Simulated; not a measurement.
**Two states of NiCl2**

```
Ni Cl
1.0
     5.70069    0.00000    0.00000
     0.00000    5.70069    0.00000
     0.00000    0.00000    3.74736
Ni Cl
2 4
Direct
  0.00000 0.00000 0.00000
  0.50000 0.50000 0.50000
  0.30400 0.30400 0.00000
  0.69600 0.69600 0.00000
  0.80400 0.19600 0.50000
  0.19600 0.80400 0.50000
```

Level: PBE; 420 eV; 4×4×6 Γ-centred mesh; fermi-dirac occupations (width 0.1 eV); the program, fixed geometry.

State A: Ni1 up, Ni2 up (collinear spin). State B: Ni1 down, Ni2 up (collinear spin).

Task: Which state is lower, and how do they differ?

Result: State B is lower by 43.4 meV an atom at zero smearing; in free energy at this smearing B lies -40.1 meV an atom from A.

| state | free energy (meV/atom) | largest moment in a small sphere (μB) | net moment (μB/cell) | gap on mesh (eV) | pressure (GPa) | largest force (eV/Å) |
| --- | --- | --- | --- | --- | --- | --- |
| A | 40.1 | 1.51 | 3.89 | 0.13 | -2.6 | 0.11 |
| B | 0.0 | 1.39 | 0.00 | 0.59 | -3.4 | 0.12 |

Origin: a known structure type with other elements, at an estimated volume, so it need not be a known compound. Caveats: gaps of Fe, Co and Ni magnets come out low on these datasets; semilocal functionals often miss the gap of such magnets; the gap is not wide against the smearing.

Of two timed runs behind this (inputs of 6 atoms), the shorter took 54 s of wall time and the longer 1.8 min, on one thread (processor not recorded). The program was a development build.
